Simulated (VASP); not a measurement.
Here is a VASP 6.6.1 calculation.

File POSCAR:

```
CdTe
1.0
   -0.0790469183      3.2799551172      3.2799551172
    3.2799551172     -0.0790469183      3.2799551172
    3.2009081989      3.2009081989      0.0000000000
Cd Te
1 1
Direct
   -0.0047450129     -0.0047450129      0.0047450129
    0.2547450129      0.2547450129      0.2452549871
```

File INCAR.step1:

```
ALGO = Normal ; EDIFF = 1E-4
ENCUT = 520 ; GGA = PE
ISMEAR = 0 ; LASPH = True
LCHARG = False ; LREAL = False
LWAVE = True ; NBANDS = 16
NELM = 100 ; PREC = Accurate
SIGMA = 0.01
```

Contents of INCAR.step2:

```
ALGO = Normal ; EDIFF = 1E-7
ENCUT = 520 ; ISIF = 2
ISMEAR = 0 ; ISTART = 1
LASPH = True ; LCHARG = False
LMIXTAU = True ; LREAL = False
LWAVE = False ; METAGGA = R2SCAN
NBANDS = 16 ; NELM = 100
PREC = Accurate ; SIGMA = 0.01
```

File KPOINTS:

```
k-points
0
Gamma
  6 6 6
```

Potentials or basis: VASP PAW PBE potentials, release 64 (Cd, Te).

Launch:

```sh
$ cat potpaw_PBE.64/Cd/POTCAR potpaw_PBE.64/Te/POTCAR > POTCAR
$ cp INCAR.step1 INCAR
$ mpirun -np 1 vasp_std > vasp.out
$ cp INCAR.step2 INCAR
$ mpirun -np 1 vasp_std > vasp.out
```

(1) Predict the band gap on the k mesh.

(2) Estimate the pressure.

Results:

(1) 1.01 eV, direct.

(2) 0.1 GPa.

Caveat: the PAW data sets were made with another functional, which shifts forces and pressure a little; spin-orbit coupling is left out, which moves the levels of the heavy elements.

Run time: the r2SCAN single point behind this (2 atoms in its input) took 2.7 min of wall time on one MPI rank of Intel Xeon Platinum 8259CL (Skylake/Cascade Lake). The host was shared with other jobs.
